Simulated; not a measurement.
A trial cell of Si2Ge2P, before relaxation:

```
Si Ge P
1.0
     2.87073   -2.87728    0.00000
     2.87073    2.87728    0.00000
    -2.86547    0.00000    4.83795
Si Ge P
2 2 1
Direct
  0.37731 0.37731 0.25777
  0.62269 0.62269 0.74223
  0.74781 0.25219 0.00000
  0.25219 0.74781 0.00000
  0.00000 0.00000 0.50000
```

All numbers below come from DFT PBE, scalar-relativistic, plane waves, PAW. Cutoff 420 eV, Gaussian smearing, Γ-centred meshes. Cell and atoms relax first on a coarse mesh and then on a finer one. In between, the cell is made exact in the group found at 0.06 Å. In metals the finer mesh still leaves noise of several meV/atom or more. The steps can't lower the symmetry of their start. No spin polarisation.

A guess keeps its type if space group and coordination stay and the shape of the cell changes little (axis ratios within about 15 %, angles within 6°); the volume may change.

Problem. Does this structure survive the relaxation?

Solution. It doesn't keep its type. The symmetry stays C2/m (No. 12). The volume per atom grows by 19.4 %, from 16.0 to 19.1 Å³. The shortest distance stays 2.34 Å (Si–Si). Counting neighbours within 15 % of an atom's shortest distance, the start has Ge 4, P 16, Si 5 and the end Ge 6, P 6, Si 5. In detail, at the end around Si lie 2 Si at 2.34–2.46 Å, 1 P at 2.39 Å, 2 Ge at 2.65 Å and 2 Ge at 3.13 Å; around Ge lie 2 P at 2.64 Å, 2 Si at 2.65 Å, 2 Ge at 3.04 Å and 2 Si at 3.13 Å; around P lie 2 Si at 2.39 Å and 4 Ge at 2.64 Å.

```
CELL_PARAMETERS angstrom
2.99360 -4.17150 0.00000
2.99360 4.17150 0.00000
-0.20780 0.00000 3.82180
ATOMIC_POSITIONS crystal
Si 0.37864 0.37864 0.72960
Si 0.62136 0.62136 0.27040
Ge 0.21874 0.78126 0.00000
Ge 0.78126 0.21874 0.00000
P 0.00000 0.00000 0.50000
```

The last run used an 8×8×10 mesh (in the run's order of axes) for its 5-atom cell and Gaussian smearing of 0.10 eV. The cell is a metal run without spin; a magnetic state may lie lower. Symmetry constrained the relaxation, so the result can be a saddle point. Another cell of Si2Ge2P relaxed alike, in R-3m, lies 149 meV/atom lower, so this cell isn't the stable form at this level.

Wall times with 5 atoms in the input, where recorded: PBE single point, 2.3 s; PBE cell relaxation (3 runs), 52 s to 7.3 min each. They ran on one thread of Intel Xeon Platinum 8488C (Sapphire Rapids). Launch command: `dft run input.yaml --threads 1 --pin off --max-ram 2560MiB --backend cpu --events-out ev --progress --plain --runs-dir out`. This isn't a like-for-like benchmark. The hosts were shared, and the program was a development build.
